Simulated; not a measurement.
All numbers below come from an electronic-structure code, DFT PBE, scalar-relativistic, plane waves, PAW. All cells share a 420 eV cutoff and Γ-centred k meshes spaced at most about 0.3 Å⁻¹ (about 0.25 or finer for metals, 2π included). No spin polarisation in the final relaxations.

Temperature and zero-point effects are left out.

Two relaxed structures of Sb5Se:

A.

Space group P-62m (No. 189). a = 5.947 Å, b = 5.947 Å, c = 5.212 Å, α = 90.00°, β = 90.00°, γ = 120.00°
| atom | site | symmetry | x | y | z |
| --- | --- | --- | --- | --- | --- |
| Sb | 2d | -6.. | 0.3333 | 0.6667 | 0.5000 |
| Sb | 3f | m2m | 0.0000 | 0.7005 | 0.0000 |
| Se | 1b | -62m | 0.0000 | 0.0000 | 0.5000 |

B.

Space group P-62m (No. 189). a = 7.034 Å, b = 7.034 Å, c = 4.052 Å, α = 90.00°, β = 90.00°, γ = 120.00°
```csv
atom,site,symmetry,x,y,z
Sb,3g,m2m,0.0000,0.6764,0.5000
Sb,2c,-6..,0.6667,0.3333,0.0000
Se,1a,-62m,0.0000,0.0000,0.0000
```

Question: Which form is favoured at zero pressure, and by what margin per atom?

Answer: B is lower, by 130 meV/atom. A has Sb and Se ordered on hcp sites, space group P-62m (No. 189), 26.6 Å³/atom and no gap on its mesh; B has space group P-62m (No. 189), 28.9 Å³/atom and no gap. Counting Sb atoms around Se (those within 1.25 times the shortest such distance or 1.15 times the sum of covalent radii; the shortest distance is added where it is long for a bond), A has Se 12 from 3.2 Å and B has Se 6. The lower one is the more open, so pressure narrows the difference. Even the lower one lies +0.14 eV/atom against the reference forms of the elements (uncorrected), so neither is stable at this level. In A, Sb on a site of symmetry -6 has 9 Sb at 3.34–3.43 Å and 3 Se at 3.43 Å; Sb on a site of symmetry m2m has 2 Sb at 3.09 Å, 2 Se at 3.16 Å, 4 Sb at 3.34 Å and 4 Sb at 3.62 Å; Se has 6 Sb at 3.16 Å and 6 Sb at 3.43 Å. In B, around Sb on a site of symmetry m2m lie 2 Se at 3.05 Å and 4 Sb at 3.13 Å; around Sb on a site of symmetry -6 lie 6 Sb at 3.13 Å; Se is surrounded by 6 Sb at 3.05 Å. Both come from invented guesses. A third cell relaxed alike, in P-6m2, lies 11 meV/atom below the lower of the two.

Spin–orbit coupling, which can matter for Sb, is left out. A magnetic state wasn't ruled out in cells without spin, among them P-62m at 26.6 Å³/atom, P-62m at 28.9 Å³/atom. Cells relaxed within their symmetry can be saddle points.

Time and hardware: 3 of the runs behind this (PBE cell relaxation; inputs of 6 atoms) needed 82 s to 4.8 min of wall time each, on one thread of Intel Xeon Platinum 8488C (Sapphire Rapids). Launch command: `dft run input.yaml --threads 1 --pin off --max-ram 2560MiB --backend cpu --events-out ev --progress --plain --runs-dir out`. The hosts were shared, and the program was a development build.
